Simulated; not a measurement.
Pressure against volume in Sb3S5

The structure comes from a proposed guess, relaxed at this level; another structure or a mixture of phases may lie lower.

Computed with DFT PBE, scalar-relativistic, plane waves, PAW. Settings of the last relaxation (8-atom cell): 420 eV, 12×12×2 k points, Gaussian smearing of 0.10 eV, no spin polarisation.

Space group P-3m1 (No. 164). a = 3.862 Å, b = 3.862 Å, c = 17.153 Å, α = 90.00°, β = 90.00°, γ = 120.00°
```csv
atom,site,symmetry,x,y,z
Sb,1b,-3m.,0.0000,0.0000,0.5000
Sb,2d,3m.,0.3333,0.6667,0.1078
S,2d,3m.,0.6667,0.3333,0.5872
S,2d,3m.,0.6667,0.3333,0.1930
S,1a,-3m.,0.0000,0.0000,0.0000
```

The cell was set to several volumes, with shape and atoms relaxed at each where symmetry leaves them free. Pressure is positive in compression, and energies count from the lowest row. No row has a gap on its mesh.

```tsv
row	V (Å³/atom)	P (GPa)	ΔE (meV/atom)
1	24.375	1.59	11.1
2	25.205	0.84	4.9
3	26.036	?	?
4	26.867	0.15	0.4
5	27.698	0.00	0.0
6	28.529	-0.04	0.1
7	29.360	-0.06	0.4
8	30.468	-0.07	0.9
```

Task: Find B = −V·ΔP/ΔV from rows 4 and 6 and from rows 1 and 2, and from the two its slope B′ and its value B0 at zero pressure.

Result: Rows 4 and 6 give −(26.867 + 28.529)/2 × (-0.04 − (0.15))/(28.529 − 26.867) = 3.2 GPa at a mean pressure of 0.05 GPa. Rows 1 and 2 give −(24.375 + 25.205)/2 × (0.84 − (1.59))/(25.205 − 24.375) = 22.4 GPa at a mean pressure of 1.22 GPa. So B′ = (22.4 − 3.2)/(1.22 − (0.05)) = 16.41 and B0 = 3.2 − 16.41 × (0.05) = 2.4 GPa. A third-order Birch–Murnaghan fit to all the energies gives B0 = 3.7 GPa and B′ = 25.9.

Task: Estimate the pressure and energy of row 3.

Result: From row 5, V0 = 27.698 × (1 + (0.00)/2.4) = 27.698 Å³/atom. Murnaghan's form P = (B0/B′)·[(V0/V)^B′ − 1] gives (2.4/16.41) × [(27.698/26.036)^16.41 − 1] = 0.26 GPa; the computed pressure is 0.40 GPa, so the estimate is off by -0.14 GPa. The work of compression from row 4, with the mean of the two pressures, gives ΔE = 0.4 + (0.26 + 0.15)/2 × (26.867 − 26.036)/160.2 × 1000 = 1.5 meV/atom (1 eV/Å³ = 160.2 GPa); the computed value is 1.7 meV/atom.

No dispersion correction is applied, so the spacing and binding between layers, chains or molecules are poorly described. Spin–orbit coupling, which can matter for Sb, is left out. An odd number of electrons in the primitive cell allows no gap without spin; a larger cell or a magnetic state could open one. All volumes keep the k mesh of the relaxed cell. A later test with randomly moved atoms came back to the same energy, though modes that don't fit the test's cell weren't probed.

Wall times with 8 atoms in the input, where recorded: PBE cell relaxation (2 runs), 40 s to 1.7 min each; PBE fixed-volume relaxation (7 runs), 2.9 to 5.9 min each. They ran on one thread of Intel Xeon at 2.5 GHz (Skylake/Cascade Lake). Launch command: `dft run input.yaml --threads 1 --pin off --max-ram 2560MiB --backend cpu --events-out ev --progress --plain --runs-dir out`. The times give a sense of scale, and aren't a controlled comparison. The hosts were shared, so the times are rough. The program was a development build.
